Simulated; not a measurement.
**Sb, diamond: geometry optimisation**

Theory: DFT, RPBE, plane waves (420 eV) with PAW, scalar-relativistic. The PAW files were generated under PBE, with cores re-solved for the functional.

k-point mesh 8×8×8, Fermi-Dirac smearing 0.1 eV, no spin polarisation. Cell and atoms relax.

Starting structure:

```
Sb
1.0
     0.00000    3.32309    3.32309
     3.32309    0.00000    3.32309
     3.32309    3.32309    0.00000
Sb
2
Cartesian
  0.8308 0.8308 0.8308
  5.8154 5.8154 5.8154
```

Question: What cell does the relaxation end in?

Answer: Fd-3m with a = 7.078 Å; 44.33 Å³ per atom against 36.70 at the start (20.8 %).

Question: How much energy does the relaxation gain?

Answer: 159.3 meV per atom.

Path of the relaxation (the plane waves are chosen anew near the end, which can shift the energy a little):

| step | E − E(final) (meV/atom) | V (Å³/atom) | P (GPa) | max force (eV/Å) |
| --- | --- | --- | --- | --- |
| 0 | 159.30 | 36.697 | 7.79 | 0.000 |
| 1 | 9.50 | 42.329 | 1.45 | 0.000 |
| 2 | 1.47 | 43.868 | 0.30 | 0.000 |
| 3 | 1.13 | 44.331 | -0.02 | 0.000 |
| 4 | 0.00 | 44.331 | 0.02 | 0.000 |

Cost: the RPBE relaxation behind this (2 atoms in its input) took 20 s of wall time on 2 threads of Intel Xeon Platinum 8259CL (Skylake/Cascade Lake). The host was shared, so the time is rough. The program was a development build.
